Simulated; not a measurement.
Below is a relaxed structure of CoSi3. The cell was found from a proposed guess, not taken from experiment.

The calculation used DFT PBE, scalar-relativistic, plane waves, PAW. Cutoff 420 eV, Γ-centred mesh, Gaussian smearing, no spin polarisation.

```
Co Si
1.0
     5.76091    0.00000    0.00000
     0.00000    5.76091    0.00000
     0.00000    0.00000    6.88752
Co Si
4 12
Direct
  0.16281 0.83719 0.50000
  0.83719 0.16281 0.50000
  0.33719 0.33719 0.00000
  0.66281 0.66281 0.00000
  0.50000 0.00000 0.50000
  0.00000 0.50000 0.50000
  0.35109 0.64891 0.75659
  0.64891 0.35109 0.75659
  0.64891 0.35109 0.24341
  0.35109 0.64891 0.24341
  0.50000 0.00000 0.00000
  0.00000 0.50000 0.00000
  0.14891 0.14891 0.74341
  0.14891 0.14891 0.25659
  0.85109 0.85109 0.74341
  0.85109 0.85109 0.25659
```

Energies over the elements count from the elements' standard structures at the same level, with no fitted energy shifts.

(1) Find its symmetry and describe it.

(2) How far does it lie from the elements in energy?

(3) Is it a metal?

Results:

(1) P4_2/mnm (No. 136). Conventional cell: a = 5.761 Å, c = 6.888 Å. Co is surrounded by 2 Si at 2.16 Å, 6 Si at 2.34–2.46 Å and 1 Co at 2.65 Å; Si on a site of symmetry 2/m is surrounded by 2 Co at 2.16 Å; Si on a site of symmetry m has 3 Co at 2.34–2.46 Å and 1 Si at 2.43 Å.

(2) +0.12 eV/atom. A positive value: parting into the elements would lower its energy.

(3) Yes, bands cross the Fermi level on the 6×6×6 mesh.

The last run used a 6×6×6 mesh for its 16-atom cell and Gaussian smearing of 0.10 eV. Trial moments died out on the coarse mesh, so the last step has no spin; another magnetic start might hold. Symmetry constrained the relaxation, so the result can be a saddle point. Another cell of the same search, in C222_1, lies 262 meV/atom lower, so this cell isn't the stable form at this level.

Time and hardware: 3 of the runs behind this (PBE cell relaxation; inputs of 8 to 16 atoms) needed 2.4 to 5.2 min of wall time each, on one thread of AMD EPYC 7R43 (Zen 3). Launch command: `dft run input.yaml --threads 1 --pin off --max-ram 2560MiB --backend cpu --events-out ev --progress --plain --runs-dir out`. The hosts were shared with other jobs. The program was a development build.
